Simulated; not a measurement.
## Optical constants of B2SeO2

All numbers below come from DFT PBE, scalar-relativistic, plane waves, PAW. Cutoff 420 eV, 12×12×6 k-points (Γ-centred), Fermi-Dirac smearing of 0.15 eV. No spin polarisation.

Relaxed structure:
```yaml
crystal:
  lattice:
    - [3.43128, 0.00000, 0.00000]
    - [-1.71564, 2.97157, 0.00000]
    - [0.00000, 0.00000, 8.02985]
  atoms:
    - { symbol: B, position: [0.33333, 0.66667, 0.15671] }
    - { symbol: B, position: [0.66667, 0.33333, 0.84329] }
    - { symbol: Se, position: [0.00000, 0.00000, 0.00000] }
    - { symbol: O, position: [0.33333, 0.66667, 0.30975] }
    - { symbol: O, position: [0.66667, 0.33333, 0.69025] }
```

The cell was built by swapping an element in a database structure (itself possibly hypothetical) and relaxing; it need not be the stable form of this composition. In a metal these results depend on the k mesh and the smearing. The crystal is built of layers and no dispersion correction was added, so the binding between them is poorly described, and with it their spacing and whatever depends on it. A semilocal functional can close a gap that the real compound has.

Independent-particle response (no local fields, no excitons) on a 21×21×8 mesh, broadened by 0.1 eV; the Drude term is undamped and its weight carries the smearing above, which sets much of it in a semimetal. The run couldn't bound its error over part or most of this range, so small peaks and near ties are unsure. Light polarised along y. ε₁ lacks the small share of bands above those solved.

Task: Tabulate ε₁ and ε₂ against photon energy.

Result:
```tsv
E (eV)	ε₁	ε₂
0.2	-220.56	13.00
0.7	-2.31	23.19
1.2	-4.36	16.08
1.7	-0.15	14.35
2.2	-3.73	13.14
2.7	-3.44	9.92
3.2	-2.95	2.41
3.7	0.28	4.26
4.2	-0.04	4.55
4.7	-0.45	4.01
5.2	-1.90	3.05
5.7	-0.20	1.88
6.2	-0.05	2.30
6.7	0.10	1.33
7.2	0.80	1.09
7.7	1.05	2.76
8.2	0.59	2.08
8.7	0.66	1.94
9.2	0.60	1.97
9.7	0.02	2.16
10.2	-0.16	1.53
10.7	0.15	1.29
11.2	0.35	1.42
11.7	0.21	1.49
```

Task: Where is the highest local maximum of ε₂ between 0.3 and 12 eV?

Result: At 1.0 eV, where ε₂ = 23.3.

Cost: the PBE single point behind this (5 atoms in its input) took 4.9 min (wall time) on one thread (processor not recorded). The program was a development build.
